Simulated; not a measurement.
## Relaxing HfH

Theory: DFT PBE, scalar-relativistic, plane waves, PAW. Cutoff 420 eV, Γ-centred k mesh, Gaussian smearing, no spin polarisation in the final step.

The start puts HfH on the zinc blende structure type (F-43m, No. 216), with Hf in place of Zn, H in place of S, at a guessed volume.

```xyz
2
Lattice="0.0000 2.4282 2.4282 2.4282 0.0000 2.4282 2.4282 2.4282 0.0000" Properties=species:S:1:pos:R:3 pbc="T T T"
Hf    0.0000    0.0000    0.0000
H     3.6422    3.6422    3.6422
```

Cell and atoms relax at zero pressure; the relaxation can't lower the symmetry of the start. After a coarse first stage the cell is made exact in the group found at 0.06 Å.

The zero of energy is the elements' standard structures at the same level (H₂ as a molecule); no fitted shifts are applied.

(1) What does it relax into?

(2) What are its volume, energy, density and gap?

Results:

(1) It keeps F-43m (No. 216). The result has the zinc blende structure. Conventional cell: a = 4.679 Å. Around Hf lie 4 H at 2.03 Å; around H lie 4 Hf at 2.03 Å.

```xyz
2
Lattice="0.0000 2.3395 2.3395 2.3395 0.0000 2.3395 2.3395 2.3395 0.0000" Properties=species:S:1:pos:R:3 pbc="T T T"
Hf    0.0000    0.0000    0.0000
H     3.5092    3.5092    3.5092
```

(2) The volume per atom is 12.80 Å³, the density is 11.64 g/cm³ and the energy over the elements is -0.31 eV/atom. The gap on the 20×20×20 mesh is 0 eV (a metal).

The final run used a 20×20×20 mesh on its 2-atom cell and 0.10 eV smearing. The k mesh leaves about 4 meV/atom of noise in metals. Spin–orbit coupling is left out. A later test with randomly moved atoms came back to it. The steps took about 40 core-seconds in all.

Cost: 5 runs of about 6.9 core-minutes in all, on Arm Neoverse V2 (shared hosts).